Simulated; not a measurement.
Geometry optimisation: input, command and trajectory.

```yaml
crystal:
  lattice:
    - [0.0, 3.0831844535, 3.0831844535]
    - [3.0831844535, 0.0, 3.0831844535]
    - [3.0831844535, 3.0831844535, 0.0]
  atoms:
    - { symbol: Mg, position: [0.0, 0.0, 0.0] }
    - { symbol: Fe, position: [0.5, 0.5, 0.5], spin: 2.8 }
    - { symbol: Fe, position: [0.25, 0.25, 0.25], spin: 3.0 }
    - { symbol: Fe, position: [0.75, 0.75, 0.75], spin: 3.0 }
basis:
  ecutwfc: 420
kpoints:
  mp_grid: { grid: [6, 6, 6] }
hamiltonian:
  xc: pbe
scf:
  occupations: { method: gaussian, width: 0.1 }
  lower_state_search: "off"
output:
  forces: true
  stress: true
  eigenvalues: true
  populations: true
magnetization:
  spin_polarized: true
relax:
  adjacent_minimum: "off"
  f_tol: 0.04
  max_steps: 70
  cell: { stress_tol: 0.4 }
```

```bash
dft run input.yaml --threads 1 --pin off --max-ram 2560MiB --backend cpu --events-out ev --progress --plain --runs-dir out
```

Level of theory: DFT PBE, scalar-relativistic, plane waves, PAW.

Of 4 frames 4 are shown, positions in Å and forces in eV/Å; the SCF threshold varies from step to step. Steps run on the plane waves of an earlier cell, with a Pulay correction in the pressure. The basis is chosen afresh for the last frame, the zero of the energies, and at times for earlier ones too; energy and pressure step there, also at an unchanged geometry.

```xyz
4
Lattice="0.0000 3.0832 3.0832 3.0832 0.0000 3.0832 3.0832 3.0832 0.0000" Properties=species:S:1:pos:R:3:forces:R:3 pbc="T T T" step=1 free_energy_over_end_meV_per_atom=56.48 pressure_GPa=-10.81
Mg    0.0000    0.0000    0.0000    0.0000    0.0000    0.0000
Fe    3.0832    3.0832    3.0832    0.0000    0.0000    0.0000
Fe    1.5416    1.5416    1.5416    0.0000    0.0000    0.0000
Fe    4.6248    4.6248    4.6248    0.0000    0.0000    0.0000
4
Lattice="0.0000 2.9824 2.9824 2.9824 0.0000 2.9824 2.9824 2.9824 0.0000" Properties=species:S:1:pos:R:3:forces:R:3 pbc="T T T" step=2 free_energy_over_end_meV_per_atom=0.32 pressure_GPa=-1.50
Mg    0.0000    0.0000    0.0000    0.0000    0.0000    0.0000
Fe    2.9824    2.9824    2.9824    0.0000    0.0000    0.0000
Fe    1.4912    1.4912    1.4912    0.0000    0.0000    0.0000
Fe    4.4735    4.4735    4.4735    0.0000    0.0000    0.0000
4
Lattice="0.0000 2.9673 2.9673 2.9673 0.0000 2.9673 2.9673 2.9673 0.0000" Properties=species:S:1:pos:R:3:forces:R:3 pbc="T T T" step=3 free_energy_over_end_meV_per_atom=-0.65 pressure_GPa=0.08
Mg    0.0000    0.0000    0.0000    0.0000    0.0000    0.0000
Fe    2.9673    2.9673    2.9673    0.0000    0.0000    0.0000
Fe    1.4837    1.4837    1.4837    0.0000    0.0000    0.0000
Fe    4.4510    4.4510    4.4510    0.0000    0.0000    0.0000
4
Lattice="0.0000 2.9673 2.9673 2.9673 0.0000 2.9673 2.9673 2.9673 0.0000" Properties=species:S:1:pos:R:3:forces:R:3 pbc="T T T" step=4 free_energy_over_end_meV_per_atom=0.00 pressure_GPa=0.11
Mg    0.0000    0.0000    0.0000    0.0000    0.0000    0.0000
Fe    2.9673    2.9673    2.9673    0.0000    0.0000    0.0000
Fe    1.4837    1.4837    1.4837    0.0000    0.0000    0.0000
Fe    4.4510    4.4510    4.4510    0.0000    0.0000    0.0000
```

The start puts this composition into another compound's structure type, which needn't suit it. At the end the space group is Fm-3m (tolerance 0.05 Å).

The run took 25 s on 1 thread of Intel(R) Xeon(R) Platinum 8488C (Sapphire Rapids) (shared host), peak memory 0.41 GiB.

The k mesh is coarse. Only parallel moments were tried here.